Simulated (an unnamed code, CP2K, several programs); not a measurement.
Energy against volume for an ordered 4-atom cell of ZnSnN2 on the zincblende lattice (R3m), at fixed shape and fractional coordinates, computed by several methods (PBE and r2SCAN, where shown, with plane waves in the unnamed code); the cell shown is that of r2SCAN. With free coordinates or axes held, a curve is too stiff, and on another method's shape its minimum isn't the method's own volume. The symmetry is R3m (No. 160, trigonal); conventional cell a = 3.388 Å, c = 16.408 Å, 13.59 Å³ an atom. Around Zn lie 4 N at 2.03–2.11 Å; around Sn lie 4 N at 2.01–2.11 Å; around N lie 1 Sn at 2.01 Å and 3 Zn at 2.03 Å; around N lie 1 Zn at 2.11 Å and 3 Sn at 2.11 Å. Note: simulated data, non-magnetic, for a generated structure that need not be the stable one. Energies count from each curve's lowest point; fits are third-order Birch-Murnaghan.

```xyz
4
Lattice="1.6939 0.9780 5.4692 -1.6939 0.9780 5.4692 0.0000 -1.9559 5.4692" Properties=species:S:1:pos:R:3 pbc="T T T"
Zn    1.6939    0.9780    5.5591
Sn    0.0000    0.0000    8.1233
N     0.0000    0.0000    6.1085
N     0.0000    0.0000   14.3915
```

r2SCAN, on the shape of its own relaxed cell:

| V (Å³/atom) | E (meV/atom) |
| --- | --- |
| 12.775 | 26.24 |
| 13.182 | 6.18 |
| 13.590 | 0.00 |
| 13.998 | 5.56 |
| 14.406 | 21.06 |

V₀ = 13.59 Å³ an atom and B₀ = 153 GPa.

light PBE (260 eV and a coarse mesh), on the shape of the cell shown:
```
V (Å³/atom)  E (meV/atom)
     12.503         80.53
     13.047         30.92
     13.590          0.30
     14.134          0.00
     14.677          4.49
     15.221         32.75
```
The points scatter about the fit by more than 0.3 meV an atom, since at so low a cutoff the number of plane waves jumps with the volume, so no fit is quoted.

PBE/SZV (CP2K), on the shape of the cell shown:
```tsv
V (Å³/atom)	E (meV/atom)
11.959	264.83
12.775	114.05
13.590	31.54
14.406	0.00
15.221	4.96
```
V₀ = 14.67 Å³ an atom and B₀ = 118 GPa.

**Question.** PBE/DZVP (CP2K), on the shape of the cell shown, gives
```tsv
V (Å³/atom)	E (meV/atom)
11.959	208.21
12.775	79.91
13.590	16.18
14.406	0.00
15.221	17.59
```
What equilibrium volume and bulk modulus follow?

**Answer.** V₀ = 14.35 Å³ an atom and B₀ = 120 GPa.

PBE, on the shape of its own relaxed cell:

| V (Å³/atom) | E (meV/atom) |
| --- | --- |
| 13.197 | 23.77 |
| 13.618 | 5.61 |
| 14.039 | 0.00 |
| 14.460 | 4.93 |
| 14.882 | 18.77 |

V₀ = 14.04 Å³ an atom and B₀ = 133 GPa.

Wall-clock times with 4 atoms in the input, where recorded: PBE single point in the unnamed code (11 runs), 0.83 to 5.2 s each; r2SCAN single point in the unnamed code (5 runs), 12 to 14 s each. They ran on 2 threads of Arm Neoverse V1. The times give a sense of scale, and aren't a controlled comparison. The hosts were shared, and the unnamed code was a development build.
